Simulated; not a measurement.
# LiAg: shifting one sublattice

Program: an electronic-structure code. Level of theory: DFT LDA, scalar-relativistic, plane waves, PAW. These are calculated values, not measurements.

## Step 1: The starting structure

Symmetry: Pm-3m, No. 221, cubic system. Conventional cell: a = 3.168 Å, b = 3.168 Å, c = 3.168 Å, α = 90.00°, β = 90.00°, γ = 90.00°. Li (site symmetry m-3m) has 8 Ag at 2.74 Å as nearest neighbours. Around Ag (site symmetry m-3m) lie 8 Li at 2.74 Å.

Structure file:

```
Li Ag
1.0
     3.16800    0.00000    0.00000
     0.00000    3.16800    0.00000
     0.00000    0.00000    3.16800
Li Ag
1 1
Direct
  0.00000 0.00000 0.00000
  0.50000 0.50000 0.50000
```

The structure comes from the Crystallography Open Database.

(A quick probe on a coarse mesh, which set the mesh and smearing, is not shown.)

## Step 3: Relaxing cell and atoms

File input.yaml:

```yaml
crystal:
  lattice:
    - [3.168, 0.0, 0.0]
    - [0.0, 3.168, 0.0]
    - [0.0, 0.0, 3.168]
  atoms:
    - { symbol: Li, position: [0.0, 0.0, 0.0] }
    - { symbol: Ag, position: [0.5, 0.5, 0.5] }
basis:
  ecutwfc: 420
kpoints:
  mp_grid: { grid: [14, 14, 14] }
hamiltonian:
  xc: lda
scf:
  occupations: { method: gaussian, width: 0.1 }
output:
  forces: true
  stress: true
  eigenvalues: true
relax:
  adjacent_minimum: "off"
  f_tol: 0.005
  max_steps: 80
  cell: { stress_tol: 0.05 }
```

Q: Estimate wall time and peak memory on 1 thread of an x86-64 CPU, shared host.

About 9 s, with a peak of 0.4 GiB.
